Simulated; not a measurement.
Geometry optimisation: input, command and trajectory.

```yaml
crystal:
  lattice:
    - [5.6786260457, 0.0, 0.0]
    - [0.0, 5.6786260457, 0.0]
    - [0.0, 0.0, 5.6786260457]
  atoms:
    - { symbol: Hf, position: [0.0, 0.5, 0.25] }
    - { symbol: Hf, position: [0.0, 0.5, 0.75] }
    - { symbol: Hf, position: [0.25, 0.0, 0.5] }
    - { symbol: Hf, position: [0.75, 0.0, 0.5] }
    - { symbol: Hf, position: [0.5, 0.75, 0.0] }
    - { symbol: Hf, position: [0.5, 0.25, 0.0] }
    - { symbol: Br, position: [0.0, 0.0, 0.0] }
    - { symbol: Br, position: [0.5, 0.5, 0.5] }
basis:
  ecutwfc: 420
kpoints:
  mp_grid: { grid: [4, 4, 4] }
hamiltonian:
  xc: pbe
scf:
  occupations: { method: gaussian, width: 0.1 }
  lower_state_search: "off"
output:
  forces: true
  stress: true
  eigenvalues: true
relax:
  adjacent_minimum: "off"
  f_tol: 0.04
  max_steps: 70
  cell: { stress_tol: 0.4 }
```

```bash
dft run input.yaml --threads 1 --pin off --max-ram 2560MiB --backend cpu --events-out ev --progress --plain --runs-dir out
```

These are results of DFT PBE, scalar-relativistic, plane waves, PAW, not measurements.

Of 5 frames 5 are shown, positions in Å and forces in eV/Å; the SCF threshold varies from step to step. Steps run on the plane waves of an earlier cell, with a Pulay correction in the pressure. The basis is chosen afresh for the last frame, the zero of the energies, and at times for earlier ones too; energy and pressure step there, also at an unchanged geometry. The mark taken_back stands on steps that the optimiser undid.

```xyz
8
Lattice="5.6786 0.0000 0.0000 0.0000 5.6786 0.0000 0.0000 0.0000 5.6786" Properties=species:S:1:pos:R:3:forces:R:3 pbc="T T T" step=1 free_energy_over_end_meV_per_atom=22.02 pressure_GPa=-4.68
Hf    0.0000    2.8393    1.4197    0.0000    0.0000    0.0000
Hf    0.0000    2.8393    4.2590    0.0000    0.0000    0.0000
Hf    1.4197    0.0000    2.8393    0.0000    0.0000    0.0000
Hf    4.2590    0.0000    2.8393    0.0000    0.0000    0.0000
Hf    2.8393    4.2590    0.0000    0.0000    0.0000    0.0000
Hf    2.8393    1.4197    0.0000    0.0000    0.0000    0.0000
Br    0.0000    0.0000    0.0000    0.0000    0.0000    0.0000
Br    2.8393    2.8393    2.8393    0.0000    0.0000    0.0000
8
Lattice="5.4440 0.0000 0.0000 0.0000 5.4440 0.0000 0.0000 0.0000 5.4440" Properties=species:S:1:pos:R:3:forces:R:3 pbc="T T T" step=2 free_energy_over_end_meV_per_atom=22.04 pressure_GPa=5.88 taken_back
Hf    0.0000    2.7220    1.3610    0.0000    0.0000    0.0000
Hf    0.0000    2.7220    4.0830    0.0000    0.0000    0.0000
Hf    1.3610    0.0000    2.7220    0.0000    0.0000    0.0000
Hf    4.0830    0.0000    2.7220    0.0000    0.0000    0.0000
Hf    2.7220    4.0830    0.0000    0.0000    0.0000    0.0000
Hf    2.7220    1.3610    0.0000    0.0000    0.0000    0.0000
Br    0.0000    0.0000    0.0000    0.0000    0.0000    0.0000
Br    2.7220    2.7220    2.7220    0.0000    0.0000    0.0000
8
Lattice="5.5698 0.0000 0.0000 0.0000 5.5698 0.0000 0.0000 0.0000 5.5698" Properties=species:S:1:pos:R:3:forces:R:3 pbc="T T T" step=3 free_energy_over_end_meV_per_atom=-0.03 pressure_GPa=-0.51
Hf    0.0000    2.7849    1.3924    0.0000    0.0000    0.0000
Hf    0.0000    2.7849    4.1773    0.0000    0.0000    0.0000
Hf    1.3924    0.0000    2.7849    0.0000    0.0000    0.0000
Hf    4.1773    0.0000    2.7849    0.0000    0.0000    0.0000
Hf    2.7849    4.1773    0.0000    0.0000    0.0000    0.0000
Hf    2.7849    1.3924    0.0000    0.0000    0.0000    0.0000
Br    0.0000    0.0000    0.0000    0.0000    0.0000    0.0000
Br    2.7849    2.7849    2.7849    0.0000    0.0000    0.0000
8
Lattice="5.5569 0.0000 0.0000 0.0000 5.5569 0.0000 0.0000 0.0000 5.5569" Properties=species:S:1:pos:R:3:forces:R:3 pbc="T T T" step=4 free_energy_over_end_meV_per_atom=-0.27 pressure_GPa=0.06
Hf    0.0000    2.7785    1.3892    0.0000    0.0000    0.0000
Hf    0.0000    2.7785    4.1677    0.0000    0.0000    0.0000
Hf    1.3892    0.0000    2.7785    0.0000    0.0000    0.0000
Hf    4.1677    0.0000    2.7785    0.0000    0.0000    0.0000
Hf    2.7785    4.1677    0.0000    0.0000    0.0000    0.0000
Hf    2.7785    1.3892    0.0000    0.0000    0.0000    0.0000
Br    0.0000    0.0000    0.0000    0.0000    0.0000    0.0000
Br    2.7785    2.7785    2.7785    0.0000    0.0000    0.0000
8
Lattice="5.5569 0.0000 0.0000 0.0000 5.5569 0.0000 0.0000 0.0000 5.5569" Properties=species:S:1:pos:R:3:forces:R:3 pbc="T T T" step=5 free_energy_over_end_meV_per_atom=0.00 pressure_GPa=0.06
Hf    0.0000    2.7785    1.3892    0.0000    0.0000    0.0000
Hf    0.0000    2.7785    4.1677    0.0000    0.0000    0.0000
Hf    1.3892    0.0000    2.7785    0.0000    0.0000    0.0000
Hf    4.1677    0.0000    2.7785    0.0000    0.0000    0.0000
Hf    2.7785    4.1677    0.0000    0.0000    0.0000    0.0000
Hf    2.7785    1.3892    0.0000    0.0000    0.0000    0.0000
Br    0.0000    0.0000    0.0000    0.0000    0.0000    0.0000
Br    2.7785    2.7785    2.7785    0.0000    0.0000    0.0000
```

The start puts this composition into another compound's structure type, which needn't suit it. At the end the space group is Pm-3n (tolerance 0.05 Å).

Time: 72 s on 1 thread of Arm Neoverse V2 (shared host), peak memory 0.51 GiB.

The k mesh is coarse. Spin–orbit coupling is left out, which can shift energies with elements as heavy as these.